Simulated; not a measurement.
TlF (honeycomb monolayer) was relaxed with 5 functionals, cell and atoms free, the symmetry of the start kept (meshes: PBE 12×12×1, r2SCAN 6×6×1, PBEsol 6×6×1, LDA 6×6×1, HSE06 6×6×1). The structure was generated, not taken from experiment, and needn't be the ground state; spin polarisation is off.

The PBEsol result:
```cif
data_structure
_symmetry_space_group_name_H-M 'P 1'
_symmetry_Int_Tables_number 1
_cell_length_a 3.9569
_cell_length_b 3.9569
_cell_length_c 24.6000
_cell_angle_alpha 90.000
_cell_angle_beta 90.000
_cell_angle_gamma 120.000
_cell_volume 333.56
loop_
_atom_site_label
_atom_site_type_symbol
_atom_site_fract_x
_atom_site_fract_y
_atom_site_fract_z
_atom_site_occupancy
Tl1 Tl 0.33333 0.66667 0.31500 1
F1 F 0.66667 0.33333 0.35167 1
```
Two periodic directions, a and b.

The sheet's in-plane cell has a = 3.957 Å, b = 3.957 Å (γ = 120.0°), and its outermost atoms lie 0.90 Å apart along the normal. Tl is surrounded by 3 F at 2.46 Å; F is surrounded by 3 Tl at 2.46 Å.

Problem. Order the functionals by the relaxed area, smallest first.
A. HSE06
B. PBEsol
C. r2SCAN
D. LDA
E. PBE

Solution. D (6.07 Å²/atom), C (6.59 Å²/atom), B (6.78 Å²/atom), A (7.39 Å²/atom), E (7.77 Å²/atom).

Problem. What lattice does HSE06 give?

Solution. a = 4.132 Å; the area differs by +9.0 % from PBEsol's. Tl has 3 F at 2.50 Å; F has 3 Tl at 2.50 Å.

Problem. What lattice does LDA give?

Solution. a = 3.743 Å; the area differs by -10.5 % from PBEsol's. Around Tl lie 3 F at 2.40 Å; around F lie 3 Tl at 2.40 Å.

Problem. Held at the r2SCAN cell, what mean stress do LDA and PBE find, and does its sign point to their own minimum?

Solution. Yes. LDA -0.98 N/m, and its relaxed area is -8.0 % from r2SCAN's; PBE +0.84 N/m, and its relaxed area is +17.9 % from r2SCAN's. Compression counts positive, so a positive stress asks for a larger cell.

Cost: 7 timed runs behind this (inputs of 2 atoms) took 5.5 s to 6.4 min of wall time each (median 54 s), on 2 threads of AMD EPYC 7R13 (Zen 3), plus one NVIDIA H100 GPU for 5 of the runs. For example: LDA single point, 5.5 s on 2 threads; r2SCAN relaxation, 35 s on one NVIDIA H100 GPU, with 2 threads; LDA relaxation, 59 s on one NVIDIA H100 GPU, with 2 threads; HSE06 relaxation, 6.4 min on one NVIDIA H100 GPU, with 2 threads. The times give a sense of scale, and aren't a controlled comparison. The hosts were shared with other jobs. The program was a development build.
